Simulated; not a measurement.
Computed with an electronic-structure code, DFT PBE, scalar-relativistic, plane waves, PAW. Several structures of AlIn7 were relaxed, and the powder pattern of one of them was computed from 10° to 70° in 2θ (λ = 1.5406 Å; lines under 1 % are left out).

Cu Kα1 powder pattern (kinematic, no thermal factors).
| 2θ (°) | relative intensity |
| --- | --- |
| 16.65 | 6 |
| 23.64 | 1 |
| 29.05 | 3 |
| 33.67 | 100 |
| 37.79 | 2 |
| 45.06 | 2 |
| 48.36 | 18 |
| 60.22 | 36 |
| 62.95 | 1 |

Task: Which structure gives it?
A.

```cif
data_structure
_symmetry_space_group_name_H-M 'Im-3m'
_symmetry_Int_Tables_number 229
_cell_length_a 7.5225
_cell_length_b 7.5225
_cell_length_c 7.5225
_cell_angle_alpha 90.000
_cell_angle_beta 90.000
_cell_angle_gamma 90.000
_cell_volume 425.69
loop_
_atom_site_label
_atom_site_type_symbol
_atom_site_symmetry_multiplicity
_atom_site_Wyckoff_symbol
_atom_site_fract_x
_atom_site_fract_y
_atom_site_fract_z
_atom_site_occupancy
Al1 Al 2 a 0.00000 0.00000 0.00000 1
In1 In 8 c 0.25000 0.75000 0.25000 1
In2 In 6 b 0.00000 0.00000 0.50000 1
```

B.

```cif
data_structure
_symmetry_space_group_name_H-M 'P4/mmm'
_symmetry_Int_Tables_number 123
_cell_length_a 3.2346
_cell_length_b 3.2346
_cell_length_c 20.0948
_cell_angle_alpha 90.000
_cell_angle_beta 90.000
_cell_angle_gamma 90.000
_cell_volume 210.25
loop_
_atom_site_label
_atom_site_type_symbol
_atom_site_symmetry_multiplicity
_atom_site_Wyckoff_symbol
_atom_site_fract_x
_atom_site_fract_y
_atom_site_fract_z
_atom_site_occupancy
Al1 Al 1 a 0.00000 0.00000 0.00000 1
In1 In 2 h 0.50000 0.50000 0.37026 1
In2 In 1 b 0.00000 0.00000 0.50000 1
In3 In 2 h 0.50000 0.50000 0.89249 1
In4 In 2 g 0.00000 0.00000 0.76089 1
```

C.

```cif
data_structure
_symmetry_space_group_name_H-M 'P-6m2'
_symmetry_Int_Tables_number 187
_cell_length_a 3.3281
_cell_length_b 3.3281
_cell_length_c 22.0460
_cell_angle_alpha 90.000
_cell_angle_beta 90.000
_cell_angle_gamma 120.000
_cell_volume 211.48
loop_
_atom_site_label
_atom_site_type_symbol
_atom_site_symmetry_multiplicity
_atom_site_Wyckoff_symbol
_atom_site_fract_x
_atom_site_fract_y
_atom_site_fract_z
_atom_site_occupancy
Al1 Al 1 a 0.00000 0.00000 0.00000 1
In1 In 2 h 0.33333 0.66667 0.88897 1
In2 In 2 g 0.00000 0.00000 0.75936 1
In3 In 2 h 0.33333 0.66667 0.62930 1
In4 In 1 b 0.00000 0.00000 0.50000 1
```

Result: A. Its strongest line, at 2θ = 33.67°, has d = λ/(2 sin θ) = 2.660 Å and is the (2 2 0) reflection of the conventional Im-3m cell with a = 7.523 Å. The others have their strongest lines at 32.9° (B); 35.1° (C).

The cells needn't be stable.
